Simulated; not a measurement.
## Ga vacancy in GdGa2

Level of theory: PBEsol, collinear spin, scalar-relativistic; plane waves to 420 eV (PAW set soft_2), k-mesh 3×3×3.

The relaxed host crystal (no gap at this level of theory):

```yaml
crystal:
  lattice:
    - [4.18389, 0.00000, 0.00000]
    - [-2.09195, 3.62336, 0.00000]
    - [0.00000, 0.00000, 4.07961]
  atoms:
    - { symbol: Gd, position: [0.00000, 0.00000, 0.00000] }
    - { symbol: Ga, position: [0.33333, 0.66667, 0.50000] }
    - { symbol: Ga, position: [0.66667, 0.33333, 0.50000] }
```

Supercell of 24 atoms, rows of the matrix [[0,0,2],[0,-2,0],[2,2,0]] times the cell vectors; Ga vacancy at (0.333, 0.667, 0.500) in fractions of the cell above. Atoms are relaxed at the host's cell.

Task: How does the lattice relax around the defect?

Result: Distances from the empty Ga site (Å), by shell of the perfect crystal:

```
shell  perfect crystal  relaxed, charge 0
 3 Ga             2.42               2.23
 6 Gd             3.16               3.18
```

```
charge  moment of the cell (μB)  gap of the cell on the mesh (eV)
     0                    58.12                              0.00
```

At charge 0 the unpaired electrons sit on atoms with moments (μB): 8 Gd of 7.05.

Formation energy of the neutral defect: 1.86 eV, taking atoms from and to the elements' standard states (no corrections for gases), so it belongs to those chemical potentials alone.

Relaxed cell at charge 0:

```
GdGa2 V_Ga charge 0
1.0
     0.0000    0.0000    8.1592
     4.1839   -7.2467    0.0000
     4.1839    7.2467    0.0000
Gd Ga
8 15
Direct
  0.4984 0.9949 0.9975
  0.0016 0.9949 0.9975
  0.4984 0.5025 0.9975
  0.0016 0.5025 0.9975
  0.4984 0.0000 0.5000
  0.0016 0.0000 0.5000
  0.4984 0.5025 0.5051
  0.0016 0.5025 0.5051
  0.7500 0.3333 0.1667
  0.2500 0.8366 0.1732
  0.7500 0.8333 0.1667
  0.2500 0.3268 0.6634
  0.7500 0.3333 0.6667
  0.2500 0.8366 0.6634
  0.7500 0.8333 0.6667
  0.2500 0.6414 0.3207
  0.7500 0.6657 0.3329
  0.2500 0.1793 0.3207
  0.7500 0.1671 0.3329
  0.2500 0.6667 0.8333
  0.7500 0.6667 0.8333
  0.2500 0.1793 0.8586
  0.7500 0.1671 0.8343
```

Caveats: Gd without a U keeps its half-filled shell, but its 4f levels lie too near the Fermi level; open f or d shells may hold a state above the lowest; small supercell, so energies and levels can be off by tenths of an eV; the atoms kept the symmetry of the start, so a distorted state could lie lower.

Wall times, where recorded: PBEsol cell relaxation (3 atoms), 18 s; PBEsol single point (24 atoms), 36 s; PBEsol relaxation (23 atoms), 3.6 min. They ran on 8 threads of Arm Neoverse V2. Launch command: `dft run input.yaml --threads 8 --pin off --max-ram 14336MiB --backend cpu --events-out ev --progress --plain --runs-dir out`. Each time covers all that its run computed. The machines were shared with other jobs. The program was a development build.
